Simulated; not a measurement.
Molecular dynamics on a 1×1×1 supercell (4 atoms) of In₂PN (ordering on zincblende), relaxed with r2SCAN. Forces come from PBEsol in a plane-wave code: Langevin thermostat and barostat (NPT), 1300 K, steps of 1.5 fs. Computed, non-magnetic; the trajectory is short and the cell small, so nothing here is a converged average. The structure comes from a prototype and may be hypothetical.

```yaml
crystal:
  lattice:
    - [1.9192224125, 1.1080635765, 6.3906436572]
    - [-1.9192224125, 1.1080635765, 6.3906436572]
    - [0.0, -2.216127153, 6.3906436572]
  atoms:
    - { symbol: "N", position: [-0.0003286803, -0.0003286803, -0.0003286803] }
    - { symbol: P, position: [0.5023646449, 0.5023646449, 0.5023646449] }
    - { symbol: In, position: [0.6352294491, 0.6352294491, 0.6352294491] }
    - { symbol: In, position: [0.1127345862, 0.1127345862, 0.1127345862] }
kpoints:
  mp_grid: { grid: [4, 4, 4] }
hamiltonian:
  xc: pbesol
scf:
  occupations: { method: fermi_dirac, width: 0.112 }
md:
  ensemble: npt_langevin
  temperature: 1300
  timestep: 1.5
  n_steps: 30
  initial_velocities: maxwell_boltzmann
  seed: 7811
```

Command: `dft run input.yaml --threads 4 --pin off --max-ram 3686MiB --backend cpu --events-out ev --progress --plain --runs-dir out`. Wall time 56 s on 4 threads of Arm Neoverse V1 (shared host), load about 1.1 per core; peak host memory 0.42 GiB.

```tsv
step	t (fs)	T (K)	free energy F from step 0 (meV/atom)	kinetic energy (meV/atom)	pressure (GPa)	volume (Å³/atom)	largest force (eV/Å)
0	0	975	0.0	126.0	-0.08	20.39	0.17
1	1.5	1001	1.1	129.4	0.08	20.38	0.26
2	3	984	3.9	127.2	0.26	20.38	0.44
3	4.5	942	8.5	121.8	0.42	20.37	0.63
4	6	765	14.1	98.8	0.47	20.37	0.77
5	7.5	871	21.1	112.6	0.70	20.37	0.90
6	9	983	30.2	127.0	0.94	20.38	1.04
7	10.5	1096	40.9	141.6	1.23	20.39	1.28
8	12	882	52.7	114.0	1.36	20.39	1.52
9	13.5	668	63.7	86.4	1.47	20.40	1.71
10	15	598	72.9	77.2	1.60	20.41	1.84
11	16.5	587	81.7	75.9	1.77	20.41	1.93
12	18	637	90.2	82.4	1.99	20.41	2.01
13	19.5	589	97.6	76.1	2.08	20.41	2.05
14	21	606	102.3	78.3	2.10	20.43	2.04
15	22.5	646	104.7	83.5	2.08	20.44	2.15
16	24	684	105.7	88.4	2.08	20.44	2.23
17	25.5	599	104.3	77.4	1.99	20.43	2.26
18	27	567	101.2	73.3	1.92	20.42	2.27
19	28.5	465	97.4	60.1	1.82	20.40	2.25
20	30	433	92.3	56.0	1.74	20.39	2.16
21	31.5	486	86.4	62.8	1.66	20.39	2.05
22	33	580	81.7	75.0	1.62	20.39	1.95
23	34.5	508	78.7	65.6	1.49	20.39	1.89
24	36	527	76.5	68.2	1.41	20.41	1.82
25	37.5	535	74.1	69.1	1.30	20.42	1.74
26	39	436	70.4	56.3	1.08	20.43	1.64
27	40.5	478	66.0	61.8	0.91	20.45	1.52
28	42	460	61.3	59.5	0.67	20.46	1.37
29	43.5	506	56.3	65.5	0.43	20.48	1.28
30	45	488	51.7	63.1	0.12	20.51	1.27
```

The temperature starts at 975 K, is lowest at step 20 (433 K, 30 fs) and ends at 488 K. The thermostat hasn't had time to restore it. The atoms start on their lattice sites with kinetic energy alone, so much of it first passes into potential energy. The first value is 3/4 of the setting, since velocities are drawn without the motion of the centre of mass and T is counted over all atoms.

Positions (Å) and forces (eV/Å) at step 30:
```
cell (Å): 1.923 1.110 6.404; -1.923 1.110 6.404; 0.000 -2.221 6.404
N   -0.211   0.155  -0.016     0.986  -0.793   0.158
P    0.025   0.173   9.593     0.299  -0.709   0.707
In  -0.122  -0.046  12.228    -0.709   0.858  -0.590
In   0.065   0.089   2.139    -0.576   0.644  -0.275
```
